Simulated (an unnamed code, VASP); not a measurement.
**Si27C26 (V_C): VASP beside the unnamed code**

Wanted: the spread between two codes on one cell, functional and k mesh. The cell is taken from a series of runs on this material, whose earlier steps may have relaxed, scaled, displaced or heated it; both programs get it as it stands.

Main program and level: unnamed code; plane waves, with VASP 6.6.1 beside it; PBEsol.

### 1. The structure

The cell holds 53 atoms: 27 Si and 26 C. Its edges and angles: a = 9.242 Å, b = 9.242 Å, c = 9.242 Å, α = 60.0°, β = 60.0°, γ = 60.0°. It derives from SiC (SiC (F-43m)). Nearest the centre at fractional (0.417, 0.417, 0.417): Si14 at 1.68 Å, Si23 at 1.73 Å, Si15 at 1.75 Å, Si17 at 1.75 Å, C32 at 3.04 Å, C49 at 3.04 Å, C39 at 3.06 Å, C42 at 3.06 Å. The cell carries charge −2.

Coordinates:

```xyz
53
Lattice="0.0000 6.5349 6.5349 6.5349 0.0000 6.5349 6.5349 6.5349 0.0000" Properties=species:S:1:pos:R:3 pbc="T T T"
Si    0.0023    0.0064    0.0070
Si    8.7180    8.7178   13.0685
Si    4.3613    4.3557    0.0070
Si    8.7180   13.0679    8.7184
Si    4.3692    8.7166    8.7172
Si    6.5308    4.3554    2.2052
Si    4.3613    0.0064    4.3563
Si    6.5308    2.2046    4.3560
Si    8.7181   10.8849   10.8855
Si   13.0684    8.7172    8.7178
Si    2.1861    4.3663    2.1842
Si    4.3601    6.5385    2.2032
Si    2.1861    2.1836    4.3669
Si    4.3926    4.5203    4.5209
Si    6.5128    6.4204    4.4572
Si    4.3601    2.2026    6.5391
Si    6.5128    4.4566    6.4210
Si    8.7140    6.5426    6.5432
Si    0.0025    4.3559    4.3565
Si    8.7119    6.5463   10.8831
Si    4.3603    8.6945    4.3573
Si    8.7119   10.8825    6.5469
Si    4.3519    6.3957    6.3963
Si    6.5296    8.6864    6.5353
Si    4.3603    4.3567    8.6951
Si    6.5296    6.5347    8.6870
Si    8.7111    8.7129    8.7135
C     1.0936    1.0939    1.0945
C     3.2721    3.2691    1.0955
C     5.4489    5.4494    1.0982
C     3.2721    1.0949    3.2697
C     5.4350    3.2953    3.2959
C     7.6487    5.4397    3.2581
C     5.4489    1.0976    5.4500
C     7.6487    3.2575    5.4403
C     9.8096    5.4474    5.4480
C     1.0956    3.2698    3.2704
C     3.2541    5.4606    3.2637
C     5.4607    7.6150    3.2830
C     3.2541    3.2631    5.4612
C     7.6428    7.6318    5.4491
C     5.4607    3.2824    7.6156
C     7.6428    5.4485    7.6324
C     9.8157    7.6300    7.6306
C     1.0884    5.4489    5.4495
C     3.2451    7.6431    5.4374
C     5.4479    9.7993    5.4475
C     3.2451    5.4368    7.6437
C     5.4271    7.5960    7.5966
C     7.6069    9.7954    7.6306
C     5.4479    5.4469    9.7999
C     7.6069    7.6300    9.7960
C     9.8167    9.7979    9.7985
```

### 2. The unnamed code: single point, PBEsol

The unnamed code runs on its PAW soft_1 files.

A single point takes one fixed geometry, so differences don't come from the geometry; what else differs is listed under the comparison.

The input, input.yaml:

```yaml
crystal:
  checkpoint: "../qm2_M2.relax.run"
  host: checkpoint
total_charge: -2
basis:
  ecutwfc: 420
  xc_grid: 2
hamiltonian:
  xc: pbesol
  pseudopotentials: { kind: paw, paw: { folder: soft_1 }, xc_functional: pbe }
kpoints:
  mp_grid: { grid: [2, 2, 2], shift: [0.5, 0.5, 0.5] }
magnetization:
  spin_polarized: true
  initial_magnetization: 2
  spin_locking: { lock_magnetization: hard }
scf:
  occupations: { method: fermi_dirac, width: 0.01 }
  max_iter: 100
output:
  forces: true
  eigenvalues: true
  charged_corrections:
    epsilon: 7.06
    static_epsilon: 10.43
    defect_position: [0.416667, 0.416667, 0.416667]
  eigenstates: { localisation: true }
  populations: true
  efg: {}
  band_densities: [{ bands: [v1, v1] }, { bands: [c1, c1] }]
  write_density: true
  write_potential: true
  volumetric_format: npy
  elf: true
checkpoint:
  write: "../qm2_M2.pbesol.run"
  compress: false
  write_wavefunctions: false
  write_every: 100000
```

Launch:

```sh
$ dft run input.yaml --threads 4 --pin off --max-ram 7536MiB --backend cpu --events-out ev --progress --plain --runs-dir out
```

Numbers of over 12 decimals in the logs are rounded to 6 here.

Log:

```text
Warning: at least one further symmetry operation maps every atom of the structure, as the run holds it, onto an atom to within 4.03e-5 (fractional), and is not used: no operation is sought that the atoms, as the run holds them, miss by more than 2.00e-5, twice crystal.symmetry.tolerance (1.0e-5). The run uses 1 unitary operations. The run imposes no operation that its atoms and lattice do not hold. Figures that only  [...]
crystal.checkpoint: the structure is that of <dir>, a `relax` run, at its step 13: its result, under r2scan at a charge of -2 e; 53 atoms read, 0 with a starting moment; this deck's functional is pbesol; no density is read with it (checkpoint.read); crystal.structure_sha256 for this input is
Engine: dft, x86_64-unknown-linux-gnu
Pseudopotentials: kind: paw
Pseudopotential: Si, paw, valence charge 4, recommended cutoff 420 eV (normal), soft_1/Si.paw
Pseudopotential: C, paw, valence charge 4, recommended cutoff 420 eV (normal), soft_1/C.paw
Functional definition: PBEsol
  exchange = pbesol_x
  correlation = pbesol_c
Crystal: 53 atoms, lattice volume = 558.142 Å³
Basis set: ecut = 420 eV, 10969 PW (Γ), exchange–correlation on 128×128×128 points (8 copies of the dense FFT grid, shifted against one another)
Bands: 161, of which v1, the nominal top of the filled ones, is band 107 counted from 1 (106 counted from 0)
Symmetry: 1 space group operations
Space group: P1 (ITA 1), of the structure as read, at distance tolerance 8.2e-5 Å
Magnetic group: BNS 1.1 (UNI 1), of the structure as read, at distance tolerance 8.2e-5 Å
k-points: 4 of 8 (time reversal used)
Non-local potential: Si, projectors of the file, l = 0: 2, l = 1: 2, l = 2: 1
Non-local potential: C, projectors of the file, l = 0: 2, l = 1: 2, l = 2: 1
PAW form: soft (Blöchl's): semilocal exchange-correlation on the pseudo side does not see the compensation charge
PAW frozen core: Si, regenerated for the run's functional, and the local potential with it (the file was generated under x = pbe(κ = 0.804, μ = 0.219515), c = pbe(β = 0.066725))
PAW frozen core: C, regenerated for the run's functional, and the local potential with it (the file was generated under x = pbe(κ = 0.804, μ = 0.219515), c = pbe(β = 0.066725))
PAW one-centre angular grid: Si, 110 points (default); XC on 64 Gauss nodes
PAW one-centre angular grid: C, 110 points (default); XC on 64 Gauss nodes
Initial density: superposition of atomic densities (chi_scale 0.1, normalization cell)
Starting moments: Σ|m| = 2 μB on 53 of 53 sites
Initial wavefunctions: pseudopotential atomic-orbital guess
Functional: x = pbesol(κ = 0.804, μ = 0.123457), c = pbesol(β = 0.046)
SCF iter   1: F=—  HF=-23222.393625 eV  |F-HF|=—  |Δ(HF+E_count)|=         —  Δρ=6.92e-2 (↑6.77e-2 ↓6.92e-2)  dr2=1.29e2  dr2_m=8.17e-2  M=2.000 μB ∫|m|=2.000 μB  β_m=0.30  ethr=3.10e-3  ⟨swp⟩=6.2  Hψ=6085  notcnv=0  defer=204
preconditioner: auto → Resta (q_TF=auto, 2.325 Å⁻¹)  ε∞=4.3  [insulator: Δε(μ)=0.144 eV  Ē_g=12.589 eV  σ=0.010 eV  W_gap=0.68  n_scr=112 (ndim 8)  ℏωp=23.0 eV  f_vac=0.000  D(μ)=17.51/eV (n_scr^D=136)  ε∞_Penn≈4.3]
spin=Collinear: Resta preconditioning applied to the charge; magnetization (m = ρ↑ − ρ↓) channel mixes plain (no charge-response kernel on spin).
SCF iter   2: F=—  HF=-23193.682696 eV  |F-HF|=—  |Δ(HF+E_count)|=    2.87e1  Δρ=3.87e-2 (↑3.77e-2 ↓3.87e-2)  dr2=3.86e1  dr2_m=3.96e-2  M=2.000 μB ∫|m|=2.000 μB  β_m=0.47  ethr=3.10e-3  ⟨swp⟩=3.0  Hψ=2437  notcnv=0  defer=376
SCF iter   3: F=—  HF=-23182.083821 eV  |F-HF|=—  |Δ(HF+E_count)|=    1.16e1  Δρ=1.04e-2 (↑1.03e-2 ↓1.04e-2)  dr2=1.45e0  dr2_m=2.87e-3  M=2.000 μB ∫|m|=2.001 μB  β_m=0.72  ethr=3.10e-3  ⟨swp⟩=3.0  Hψ=2224  notcnv=0  defer=376
SCF iter   4: F=—  HF=-23181.762391 eV  |F-HF|=—  |Δ(HF+E_count)|=   3.21e-1  Δρ=1.18e-3 (↑1.15e-3 ↓1.18e-3)  dr2=2.64e-2  dr2_m=9.04e-5  M=2.000 μB ∫|m|=2.004 μB  β_m=0.85  ethr=6.76e-4  ⟨swp⟩=2.0  Hψ=1469  notcnv=0  defer=376
SCF iter   5: F=—  HF=-23181.767247 eV  |F-HF|=—  |Δ(HF+E_count)|=   4.86e-3  Δρ=3.60e-4 (↑3.60e-4 ↓3.35e-4)  dr2=6.58e-3  dr2_m=3.08e-5  M=2.000 μB ∫|m|=2.005 μB  β_m=0.82  ethr=1.23e-5  ⟨swp⟩=3.0  Hψ=1664  notcnv=0  defer=376
[...]
--- Charged-cell corrections in eV (Makov–Payne, q = -2.000 e, ε = 7.060 of the electrons, 10.430 with the ions) ---
  F (periodic)     = -23181.767245  (uncorrected; the corrections below are reported, never added to it)
  E_corr1          = +1.430985  (monopole, q²α_M/2εL)
  F Makov-Payne    = n/a  (the rows are of the electrons' constant alone; dft place-levels tells what screens the charge)
  no potential alignment in this run, which stands beside a crystal: run the host's input off dft write-host-input, and read the two finished runs by dft place-levels (neither reads a slab, a wire or a sheet, whose cell leaves a vacuum)
--- Band table (eV; the first three rows and the last of 8) ---
  k-point 0 ↑: bands = [... 103 lower, 9.0367, 9.0489, 10.6517, 11.1365, 11.3306, 11.4974, 11.5952, 11.7951, ... 50 higher]
  k-point 1 ↑: bands = [... 103 lower, 8.7134, 8.9442, 10.2529, 10.7081, 10.9416, 11.1920, 12.2242, 12.3567, ... 50 higher]
  k-point 2 ↑: bands = [... 103 lower, 8.7134, 8.9442, 10.2528, 10.7085, 10.9415, 11.1918, 12.2240, 12.3566, ... 50 higher]
  k-point 3 ↓: bands = [... 103 lower, 8.7405, 8.9605, 10.2910, 10.9485, 11.4959, 11.5002, 12.4137, 12.4172, ... 50 higher]
--- Löwdin populations: 53 sites ---
  site symbol       q [e]    m [muB]
     0     Si      3.0448     0.0121
     1      C      4.9310     0.0042
     2     Si      3.0375     0.0154
     3      C      4.9300     0.0058
     4     Si      3.0446     0.0122
     5      C      4.9278     0.0035
     6     Si      3.0374     0.0154
     7      C      4.9300     0.0058
     8     Si      3.0595     0.0423
     9      C      4.9037     0.0587
    10     Si      3.0450     0.0110
    11      C      4.9138     0.0416
    12     Si      3.0446     0.0122
    13      C      4.9278     0.0035
    14     Si      3.0451     0.0110
    15      C      4.9138     0.0415
    16     Si      3.0405     0.0115
    17      C      4.9273     0.0041
    18     Si      3.0536     0.0289
    19      C      4.9299     0.0059
    20     Si      3.0389     0.0228
    21      C      4.9181     0.0351
    22     Si      3.0440     0.0121
    23      C      4.9015     0.0419
[...]
45     Si      3.0473     0.0114
    46      C      4.9320     0.0068
    47     Si      3.0432     0.0115
    48      C      4.9280     0.0039
    49     Si      3.0473     0.0114
    50      C      4.9320     0.0068
    51     Si      3.0497     0.0126
    52      C      4.9335     0.0071
  spilling = 0.010505 (of n_electrons = 214.000000)
--- Band densities, each state counted as filled ---
  window                                       electrons  max residual (eV)  cut levels
  bands: [v1, v1]                    1.000000 + 1.000000             2.7e-4           0
  bands: [c1, c1]                    1.000000 + 1.000000             2.8e-4           0
```

The job ended after 73 s (4 threads of Intel Xeon Platinum 8175M at 2.50GHz (Skylake/Cascade Lake), shared host; peak memory 2.1 GiB).

### 3. VASP: single point, PBEsol

The same cell, functional, mesh and smearing now go to VASP, with its own data sets.

Lines of VASP's logs that name or quote its potential files are left out.

The input, INCAR:

```
SYSTEM = Si27C26
PREC = Accurate
ENCUT = 520
EDIFF = 1E-06
NELM = 200
ISMEAR = -1
SIGMA = 0.01
LREAL = Auto
ALGO = Normal
GGA = PS
NELECT = 214
NBANDS = 144
ISPIN = 2
MAGMOM = 0 0.01 0 0.01 0.01 0 0 0 0 0.01 0.01 0 0.01 0.06 0.05 0 0.05 0 0 0 0 0 0.06 0 0 0 0 0 0 0 0 0.04 0.03 0 0.03 0 0 0.02 0.03 0.02 0.02 0.03 0.02 0 0 0.03 0 0.03 0.03 0 0 0 0
LORBIT = 11
LWAVE = .FALSE.
LCHARG = .FALSE.
ISIF = 2
ISYM = 0
NUPDOWN = 2
LASPH = .TRUE.
GGA_COMPAT = .FALSE.
KPAR = 4
```

The input, POSCAR:

```
Si27C26
1.0
    0.0000000000      6.5348887282      6.5348887282
    6.5348887282      0.0000000000      6.5348887282
    6.5348887282      6.5348887282      0.0000000000
Si C
27 26
Direct
    0.0008535665      0.0002198271      0.0001275066
    0.9998884964      0.9999150027      0.3341559299
    0.0001053552      0.0009640291      0.6664201103
    0.9998884964      0.3342482504      0.9998226822
    0.9995984651      0.3343442382      0.3342519178
    0.0022801362      0.3351698375      0.6642110938
    0.0001053552      0.6665124307      0.0008717087
    0.0022801362      0.6643034142      0.3350775171
    0.9986626789      0.6670854368      0.6669931164
    0.3341046521      0.9999404157      0.9998480953
    0.3339329306      0.0003043903      0.3342254435
    0.3352417446      0.0019002809      0.6653033066
    0.3339329306      0.3343177639      0.0002120699
    0.3556814915      0.3361343696      0.3360420492
    0.3339573756      0.3481029814      0.6485179031
    0.3352417446      0.6653956270      0.0018079605
    0.3339573756      0.6486102236      0.3480106609
    0.3344956707      0.6667760737      0.6666837533
    0.6664166928      0.0002382578      0.0001459374
    0.6669937736      0.9983859072      0.3347537979
    0.6650079151      0.0017689911      0.6654699130
    0.6669937736      0.3348461183      0.9982935868
    0.6457758700      0.3330206318      0.3329283114
    0.6650597612      0.3350094052      0.6641764984
    0.6650079151      0.6655622334      0.0016766706
    0.6650597612      0.6642688188      0.3349170848
    0.6668303059      0.6665546938      0.6664623734
    0.0837676751      0.0837231174      0.0836307970
    0.0835951471      0.0840484567      0.4166624693
    0.0840675319      0.0839866273      0.7498272370
    0.0835951471      0.4167547897      0.0839561363
    0.0884717032      0.4158886639      0.4157963435
    0.0802673337      0.4183069129      0.7521386822
    0.0840675319      0.7499195574      0.0838943068
    0.0802673337      0.7522310027      0.4182145924
    0.0830810327      0.7506034113      0.7505110909
    0.4165764205      0.0838735045      0.0837811841
    0.4185375082      0.0808876776      0.4170668177
    0.4160194778      0.0863593694      0.7492685644
    0.4185375082      0.4171591381      0.0807953571
    0.4160805225      0.4177711130      0.7517736608
    0.4160194778      0.7493608848      0.0862670489
    0.4160805225      0.7518659812      0.4176787925
    0.4166001276      0.7510709296      0.7509786092
    0.7505927563      0.0833194623      0.0832271418
    0.7525331754      0.0795276893      0.4170522248
    0.7497355713      0.0838643668      0.7498025866
    0.7525331754      0.4171445452      0.0794353689
    0.7471735899      0.4152885825      0.4151962621
    0.7512826370      0.4163906750      0.7476546401
    0.7497355713      0.7498949071      0.0837720463
    0.7512826370      0.7477469606      0.4162983546
    0.7482673227      0.7511452889      0.7510529685
```

The input, KPOINTS:

```
Points of the shifted mesh
8
Reciprocal
 0.2500000000  0.2500000000  0.2500000000 1
 0.2500000000  0.2500000000  0.7500000000 1
 0.2500000000  0.7500000000  0.2500000000 1
 0.2500000000  0.7500000000  0.7500000000 1
 0.7500000000  0.2500000000  0.2500000000 1
 0.7500000000  0.2500000000  0.7500000000 1
 0.7500000000  0.7500000000  0.2500000000 1
 0.7500000000  0.7500000000  0.7500000000 1
```

The projector-augmented-wave data sets are Si and C (PBE family, release 64).

Launch:

```sh
$ mpirun -np 8 vasp_std
```

Log:

```text
[banner, memory and clock lines left out]
running    8 mpi-ranks, on    1 nodes
[...]
|                                                                             |
|           W    W    AA    RRRRR   N    N  II  N    N   GGGG   !!!           |
|           W    W   A  A   R    R  NN   N  II  NN   N  G    G  !!!           |
|           W    W  A    A  R    R  N N  N  II  N N  N  G       !!!           |
|           W WW W  AAAAAA  RRRRR   N  N N  II  N  N N  G  GGG   !            |
|           WW  WW  A    A  R   R   N   NN  II  N   NN  G    G                |
|           W    W  A    A  R    R  N    N  II  N    N   GGGG   !!!           |
|                                                                             |
|     For optimal performance we recommend to set                             |
|       NCORE = 2 up to number-of-cores-per-socket                            |
|     NCORE specifies how many cores store one orbital (NPAR=cpu/NCORE).      |
|     This setting can greatly improve the performance of VASP for DFT.       |
[...]
DAV:   5    -0.442766599230E+03   -0.42679E-01   -0.42626E-01  5560   0.150E+00BRMIX: very serious problems
 the old and the new charge density differ
 old charge density:   212.00000 new  214.00000
BRMIX: very serious problems
 the old and the new charge density differ
 old charge density:   212.00000 new  214.00000
BRMIX: very serious problems
 the old and the new charge density differ
 old charge density:   212.00000 new  214.00000
BRMIX: very serious problems
 the old and the new charge density differ
 old charge density:   212.00000 new  214.00000
    0.444E+01
DAV:   6    -0.397712974632E+03    0.45054E+02   -0.14879E+02  5328   0.227E+01    0.202E+01
DAV:   7    -0.396431428538E+03    0.12815E+01   -0.13265E+01  5696   0.706E+00    0.870E+00
DAV:   8    -0.396104623516E+03    0.32681E+00   -0.78926E-01  5232   0.193E+00    0.302E+00
DAV:   9    -0.396068588194E+03    0.36035E-01   -0.93729E-02  5424   0.764E-01    0.898E-01
[...]
DAV:  13    -0.396068560613E+03   -0.26651E-04   -0.23666E-04  5504   0.362E-02    0.292E-02
DAV:  14    -0.396068563128E+03   -0.25150E-05   -0.16610E-05  5416   0.113E-02    0.103E-02
DAV:  15    -0.396068564115E+03   -0.98722E-06   -0.45044E-06  4200   0.489E-03
   1 F= -.39606856E+03 E0= -.39606519E+03  d E =-.675112E-02  mag=     2.0000
```

From OUTCAR (step 3):

```text
  FREE ENERGIE OF THE ION-ELECTRON SYSTEM (eV)
  ---------------------------------------------------
  free  energy   TOTEN  =      -396.0685641152 eV

  energy  without entropy=     -396.0618129934  energy(sigma->0) =     -396.06518855

 magnetization (x)
# of ion       s       p       d       tot
------------------------------------------
    1        0.000   0.002   0.000   0.002
    2        0.001   0.005   0.000   0.006
    3        0.000   0.002   0.000   0.002
    4        0.001   0.005   0.000   0.006
    5        0.004   0.013   0.000   0.017
    6        0.000   0.001   0.000   0.002
    7        0.000   0.002   0.000   0.002
    8        0.000   0.001   0.000   0.002
    9        0.000   0.002   0.000   0.002
   10        0.003   0.009   0.000   0.012
   11        0.003   0.007   0.000   0.009
   12        0.001   0.002   0.000   0.003
   13        0.003   0.007   0.000   0.009
[...]
--------------------------------------------------
tot          0.206   0.529   0.000   0.734
```

The cell is charged against a uniform background.

The run ends at a pressure of 5.90 GPa, with forces up to 0.52 eV/Å.

### 4. Side by side

Known differences besides the potentials themselves: VASP starts from the moments at which the unnamed code ended; the cutoff is 420 eV in the unnamed code and 520 eV in VASP (PREC = Accurate, projectors in real space); the unnamed code makes its cores anew for this functional, VASP keeps those of its PBE data sets; site moments are counted in spheres of each program's own size. Total energies have different zeros and are not compared.

Both answers:

| quantity | unnamed code | VASP | difference |
| --- | --- | --- | --- |
| total moment, fixed by the input (μB) | 2.00 | 2.00 | 0.00 |
| moment on Si14 (μB) | 0.07 | 0.10 | -0.03 |
| moment on Si23 (μB) | 0.06 | 0.09 | -0.03 |
| moment on Si17 (μB) | 0.05 | 0.08 | -0.03 |
| moment on Si15 (μB) | 0.05 | 0.08 | -0.03 |

Forces on 7 of the 53 atoms, those with the largest forces and the largest differences (eV/Å; atoms numbered as in POSCAR):

| atom | unnamed code x, y, z | VASP x, y, z |
| --- | --- | --- |
| Si14 | -0.250, -0.320, -0.320 | -0.235, -0.325, -0.325 |
| Si15 | 0.198, 0.264, -0.182 | 0.188, 0.264, -0.181 |
| Si17 | 0.198, -0.181, 0.266 | 0.188, -0.181, 0.264 |
| Si23 | -0.106, 0.289, 0.291 | -0.091, 0.294, 0.294 |
| C38 | 0.147, 0.010, 0.178 | 0.149, 0.019, 0.180 |
| C39 | -0.024, -0.191, 0.155 | -0.023, -0.192, 0.150 |
| C42 | -0.025, 0.155, -0.191 | -0.023, 0.150, -0.192 |

The forces differ by 3.0 meV/Å r.m.s., which is 2.9 % of the r.m.s. force of 0.105 eV/Å (both taken over all components). The cell carries a charge of -2 e against a uniform background, so its pressure also hangs on how the neutralising background is counted, and in a defect's cell a gap may be the spacing between its levels.

### 5. What came out

```json
{"r.m.s. force difference (single point, PBEsol)": "3.0 meV/Å"}
```

**Reading.** The r.m.s. force difference is 3.0 meV/Å (single point, PBEsol), within the 12 meV/Å picked in this series as the mark of a large difference. VASP runs on this material, other cells and data sets included, that failed, so that no pair exists: single point, r2SCAN (timeout). How closely two codes agree says nothing of how well the functional describes the real material.

[Lines on the potential files, build, host, timing and source positions are cut from VASP's logs without a mark.]

[Logs are printed without paths, hosts, clocks, repeated set-up lines and the standing remarks that a program may print on its own settings, such as how far it seeks lower states.]

[Hosts, paths, dates, database ids (printed as entryN), source tags and the programs' standing remarks are cut or masked in the printed files.]

[VASP runs that did not converge can be left out without a line of their own.]
